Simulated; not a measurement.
Relaxed sheet of Ti2NF2 (a trial structure of the M2XT2 hcp type), cell area A = 7.193 Å²:

```
CELL_PARAMETERS angstrom
2.88195 0.00000 0.00000
-1.44098 2.49584 0.00000
0.00000 0.00000 34.00000
ATOMIC_POSITIONS crystal
Ti 0.33333 0.66667 0.53652
Ti 0.66667 0.33333 0.46348
N 0.00000 0.00000 0.50000
F 0.00000 0.00000 0.57537
F 0.00000 0.00000 0.42463
```

Theory: DFT PBE+D3(BJ), scalar-relativistic, plane waves, PAW. Plane waves to 420 eV, a k mesh through Γ of 15×15×1 on the computed 5-atom cell and Gaussian smearing (0.10 eV); no spin polarisation. No periodic images along c.

Under biaxial strain, atoms relaxed, stress positive in compression; ΔE is the free energy at this smearing, of which the stress is the derivative:

| strain (%) | σxx (N/m) | σyy (N/m) | ΔE (meV/cell) | thickness (Å) |
| --- | --- | --- | --- | --- |
| -2 | 6.683 | 6.683 | 57.28 | 5.176 |
| +2 | -5.673 | -5.673 | 53.24 | 5.080 |

(1) Which in-plane elastic constants follow from the stresses?

(2) Do the energies agree?

(3) The unstrained thickness between the outer atoms is 5.125 Å. How does it respond?

Spin polarisation was left out, and a magnetic state may lie lower.

Results:

(1) With εxx = εyy = ε the tension along x is (C11 + C12)ε. The central difference gives C11 + C12 = (6.683 − (-5.673))/0.04 = 308.9 N/m and C22 + C12 = 308.9 N/m. The layer modulus for a change of area, (C11 + C22 + 2C12)/4, is 154.4 N/m.

(2) The second difference [ΔE(−ε) + ΔE(+ε)]/(A·ε²) = (57.28 + 53.24) meV/(7.193 Å² × 0.0004) × 16.02 N/m per eV/Å² = 615.4 N/m should equal C11 + C22 + 2C12 = 617.8 N/m; they differ by 0.4 %, so the two routes agree. The stress in compression and in tension differ in size because of the third-order constants.

(3) d ln t/dε = (5.080 − 5.176)/(5.125 × 0.04) = -0.47: the sheet thins as it is stretched, as its bonds turn towards the plane.

Wall times with 5 atoms in the input, where recorded: PBE+D3(BJ) relaxation (5 runs), 16 to 31 s each; PBE+D3(BJ) cell relaxation, 28 s. They ran on 2 threads (processor not recorded). Launch command: `dft run input.yaml --threads 2 --pin off --max-ram 6144MiB --backend cpu --events-out ev --progress --plain --runs-dir out`. The times give a sense of scale, and aren't a controlled comparison. The program was a development build.
